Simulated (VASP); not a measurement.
Wanted: the native input for a VASP 6.6.1 run.

```
Task                   : single point
Functional             : PBE
Potentials or basis    : VASP PAW PBE potentials, release 64 (H, Se)
Cutoff                 : 520 eV
k mesh                 : 4 × 4 × 1
Occupations            : fermi-dirac, width 0.05 eV
Spin                   : no spin polarisation
Dipole correction      : no
Further INCAR settings : ALGO = Normal; EDIFF = 1e-06; NBANDS = 22
```

The structure of H2Se lies in POSCAR:

```
H2Se
1.0
   -4.1670210000      0.0000000000      0.0000000000
   -2.1342800000      3.7218810000      0.0000000000
    0.0000000000      0.0000000000    -20.0772140000
H Se
6 3
Direct
    0.9928123568      0.8193878310      0.9286047855
    0.5307879933      0.2249026769      0.6084197240
    0.9235127556      0.9906872358      0.5802493314
    0.1982194292      0.4171624509      0.8455458511
    0.6347229198      0.3398018368      0.7547441094
    0.0333944693      0.4985852584      0.5247912385
    0.6563243867      0.8012526462      0.8457132050
    0.3965806061      0.3973987884      0.6859310261
    0.9332067106      0.0760026986      0.4898818631
```

The cell was built by a generator and needn't be a form met in nature.

These files were run (other wordings do the same):

INCAR

```
PREC = Accurate ; ENCUT = 520
EDIFF = 1E-6 ; ISMEAR = -1
SIGMA = 0.05 ; LREAL = False
LASPH = True ; NELM = 100
ALGO = Normal ; ISIF = 2
LWAVE = False ; LCHARG = False
GGA = PE ; NBANDS = 22
```

KPOINTS

```
Automatic mesh
0
Gamma
  4 4 1
```

Potentials or basis: VASP PAW PBE potentials, release 64 (H, Se).

Run with:

```bash
$ cat potpaw_PBE.64/H/POTCAR potpaw_PBE.64/Se/POTCAR > POTCAR
$ mpirun -np 1 vasp_std > vasp.out
```

Results of the run:

```
Largest force          : 4.024 eV/Å
Band gap on the k mesh : none (metal or under the smearing width)
```

Caveat: the k mesh is coarse (spacing up to 0.43 Å⁻¹), so the values aren't converged.

It took 69 s on 1 thread of AMD EPYC 9R45 96-Core Processor (Zen 5) (shared host), peak memory 0.35 GiB.
